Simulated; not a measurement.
input.yaml

```yaml
crystal:
  lattice:
    - [0.0, 3.3186305724, 3.3186305724]
    - [3.3186305724, 0.0, 3.3186305724]
    - [3.3186305724, 3.3186305724, 0.0]
  atoms:
    - { symbol: Hf, position: [0.125, 0.125, 0.125] }
    - { symbol: Hf, position: [0.875, 0.875, 0.875] }
hamiltonian:
  xc: pbe
  pseudopotentials:
    kind: paw
    paw:
      Hf: "pseudopotentials/Hf.paw"
basis:
  ecutwfc: 420
  fft_grid_basis: typed
kpoints:
  mp_grid: { grid: [9, 9, 9], shift: [0, 0, 0] }
magnetization:
  spin_polarized: false
scf:
  occupations: { method: fermi_dirac, width: 0.1 }
  lower_state_search: "off"
output:
  stress: true
```

Output

```
Engine: dft, x86_64-unknown-linux-gnu
Pseudopotentials: kind: paw
Pseudopotential: Hf, paw, valence charge 26, recommended cutoff 420 eV (normal) 
Functional definition: PBE
  parameter kappa = 0.804
  parameter beta = 0.06672455060314922
  exchange = pbe_x(kappa = kappa, mu = beta*pi^2/3)
  correlation = pbe_c(beta = beta)
Crystal: 2 atoms, lattice volume = 73.098 Å³
Basis set: ecut = 420 eV, 1459 PW (Γ)
Bands: 32, of which v1, the nominal top of the filled ones, is band 26 counted from 1 (25 counted from 0)
Symmetry: 48 space group operations
Space group: Fd-3m (ITA 227), of the structure as read, at distance tolerance 4.2e-5 Å
k-points: 35 of 729
Non-local potential: Hf, projectors of the file, l = 0: 3, l = 1: 2, l = 2: 2, l = 3: 3
PAW form: soft (Blöchl's): semilocal exchange-correlation on the pseudo side does not see the compensation charge
PAW one-centre angular grid: Hf, 590 points (default); XC on 64 Gauss nodes
Initial density: superposition of atomic densities (neutral atoms: chi_scale 0, normalization atom), corrected by the library's trained network
Initial wavefunctions: pseudopotential atomic-orbital guess
Functional: x = pbe(κ = 0.804, μ = 0.2195149727645171), c = pbe(β = 0.06672455060314922)
SCF iter   1: F=—  HF=-31437.413962 eV  |F-HF|=—  |Δ(HF+E_count)|=         —  Δρ=4.05e-3  dr2=1.68e-2  ethr=1.77e-3  ⟨swp⟩=3.8  Hψ=3585  notcnv=0
SCF iter   2: F=—  HF=-31437.410147 eV  |F-HF|=—  |Δ(HF+E_count)|=   3.82e-3  Δρ=1.27e-3  dr2=9.65e-4  ethr=3.23e-5  ⟨swp⟩=2.0  Hψ=1545  notcnv=0
SCF iter   3: F=—  HF=-31437.410915 eV  |F-HF|=—  |Δ(HF+E_count)|=   7.68e-4  Δρ=8.92e-4  dr2=4.96e-4  ethr=1.86e-6  ⟨swp⟩=2.1  Hψ=2045  notcnv=0
SCF iter   4: F=—  HF=-31437.410484 eV  |F-HF|=—  |Δ(HF+E_count)|=   4.31e-4  Δρ=2.82e-4  dr2=3.39e-5  ethr=9.54e-7  ⟨swp⟩=2.3  Hψ=2061  notcnv=0
SCF iter   5: F=—  HF=-31437.410477 eV  |F-HF|=—  |Δ(HF+E_count)|=   6.49e-6  Δρ=7.94e-5  dr2=2.34e-6  ethr=6.52e-8  ⟨swp⟩=2.1  Hψ=2040  notcnv=0
SCF iter   6: F=-31437.410479 eV  HF=-31437.410479 eV  |F-HF|=1.22e-7  |Δ(HF+E_count)|=   1.15e-6  Δρ=1.65e-5  dr2=7.64e-8  ethr=1.92e-10  ⟨swp⟩=3.8  Hψ=5529  notcnv=0
SCF 1 converged in 6 iterations: F = -31437.410479 eV  dr2 = 7.64e-8
SCF converged after 6 iterations
Free energy (F): -31437.410479 eV
Harris-Foulkes:  -31437.410479 eV  (|F-HF|=1.22e-7)
Internal energy: -31437.240189 eV  (E = F + TS)
E sigma→0 (E₀):  -31437.325334 eV
Entropy (-TS):   -0.170289 eV (-85.145 meV/atom)
Fermi energy:    10.540314 eV
--- Per-component energies (eV) ---
  E_band       = -416.697153
  E_kinetic    = 849.211755
  E_local      = -13798.386568  (includes V_loc(G=0)·N_el)
  E_nonlocal   = -2488.200826
  E_hartree    = 6354.542771
  E_xc         = -597.471812
  E_vxc        = -528.352469  (∫ρ·V_xc dr)
  E_paw        = -13856.695520  (= ΣΔE_a)
  E_vpaw       = 2839.962282  (= ΣTr[D̂ρ^β])
  E_aug_tail   = -0.000002  (compensation charges beyond the density's cutoff)
  E_ewald      = -7900.239987
  E_smearing   = -0.170289  (= −TS)
  E_closure    = -0.000000  (closes the sum)
  Σ components = -31437.410479   (vs F -31437.410479, Δ=0.00e0)
--- Stress (GPa, compression-positive) ---
       -1.103614      -0.000000      -0.000000
       -0.000000      -1.103614      -0.000000
       -0.000000       0.000000      -1.103614
  P = ⅓ Tr σ = -1.1036 GPa (-11.036 kbar)
```

Command:

```sh
dft run input.yaml --threads 1 --pin off --max-ram 3584MiB --backend cpu --events-out ev --progress --plain --runs-dir out
```

On 1 thread of Intel(R) Xeon(R) Platinum 8259CL CPU @ 2.50GHz (Skylake/Cascade Lake) (shared host) this took about 5.7 s of wall time and 5.2 s of CPU time.
